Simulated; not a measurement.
## Polymorphs of TiSb2Se2

Computed with an electronic-structure code, DFT PBE, scalar-relativistic, plane waves, PAW. Settings: cutoff 420 eV, Γ-centred meshes spaced at most about 0.3 Å⁻¹, and about 0.25 Å⁻¹ or finer for metals (2π included), Gaussian smearing. No spin polarisation.

Energies over the elements count from the elements' standard structures at the same level, with no fitted energy shifts.

Temperature and zero-point effects are left out. The comparison covers the computed candidates alone. No dispersion correction is applied, so the spacing and binding between layers, chains or molecules are poorly described (P-3m1, I4/mmm, P6/mmm, P4/mmm), and this can change margins and order among such cells. These runs have no spin–orbit coupling, which can matter for Sb. The reference form of Se is held partly by dispersion forces, which this level lacks.

Invented guesses were relaxed alike, and ends that match in structure were merged. ΔE counts from the first row. Coordination counts Sb or Se atoms around Ti (for each partner element, those within 1.25 times its shortest distance or 1.15 times the sum of covalent radii, where it is the nearest in units of that sum or under 1.3; a plus sign parts groups by distance over the sum of covalent radii). The ends were matched against large subsets of the Crystallography Open Database and the Materials Project, so a missing match doesn't prove that a structure is unreported.

```json
{"#": "1", "reached from": "CaAl2Ge2 type (P-3m1)", "type and space group": "P-3m1 (No. 164)", "atoms": "5", "Å³/atom": "26.9", "coordination": "Ti 6", "ΔE (meV/atom)": "0", "gap on mesh (eV)": "0.00", "in databases": "no match"}
{"#": "2", "reached from": "EuFe2As2 type (Fmmm), changed on relaxing", "type and space group": "I4/mmm (No. 139)", "atoms": "5", "Å³/atom": "26.1", "coordination": "Ti 8", "ΔE (meV/atom)": "594", "gap on mesh (eV)": "0.00", "in databases": "no match"}
{"#": "3", "reached from": "random cell", "type and space group": "P6/mmm (No. 191)", "atoms": "5", "Å³/atom": "37.6", "coordination": "Ti 2+6", "ΔE (meV/atom)": "716", "gap on mesh (eV)": "0.00", "in databases": "no match"}
{"#": "4", "reached from": "random cell", "type and space group": "P4/mmm (No. 123)", "atoms": "5", "Å³/atom": "46.7", "coordination": "Ti 6", "ΔE (meV/atom)": "734", "gap on mesh (eV)": "0.00", "in databases": "no match"}
```

The lowest: Space group P-3m1 (No. 164), trigonal, a = 3.743 Å, c = 11.083 Å. Ti has 6 Se at 2.62 Å; around Sb lie 3 Sb at 2.86 Å; around Se lie 3 Ti at 2.62 Å. Its energy over the elements is −0.58 eV/atom. A negative formation energy is needed for stability but isn't enough: competing phases decide. An observed structure of this formula, if there is one, may be missing.

```xyz
5
Lattice="3.7432 0.0000 0.0000 -1.8716 3.2417 0.0000 0.0000 0.0000 11.0834" Properties=species:S:1:pos:R:3 pbc="T T T"
Ti    0.0000    0.0000    0.0000
Sb    0.0000    2.1611    6.4796
Sb    1.8716    1.0806    4.6038
Se    0.0000    2.1611    1.4745
Se    1.8716    1.0806    9.6090
```

The second: Space group I4/mmm (No. 139), tetragonal, a = 3.689 Å, c = 19.176 Å. Around Ti lie 8 Sb at 2.99 Å and 4 Ti at 3.69 Å; around Sb lie 1 Sb at 2.90 Å and 4 Ti at 2.99 Å; Se has 4 Se at 2.61 Å. Counting Sb or Se atoms around Ti, the first has Ti 6 and the second has Ti 8. The first holds Sb–Sb nets (shortest 2.86 Å); the second holds Sb–Sb pairs (shortest 2.90 Å) and Se–Se nets (shortest 2.61 Å). Cells relaxed within their symmetry can be saddle points.

```
CELL_PARAMETERS angstrom
-1.84462 1.84462 9.58820
1.84462 -1.84462 9.58820
1.84462 1.84462 -9.58820
ATOMIC_POSITIONS crystal
Ti 0.00000 0.00000 0.00000
Sb 0.42429 0.42429 0.00000
Sb 0.57571 0.57571 0.00000
Se 0.75000 0.25000 0.50000
Se 0.25000 0.75000 0.50000
```

Some candidate types were left out of the draw beforehand, so a known form may be missing.
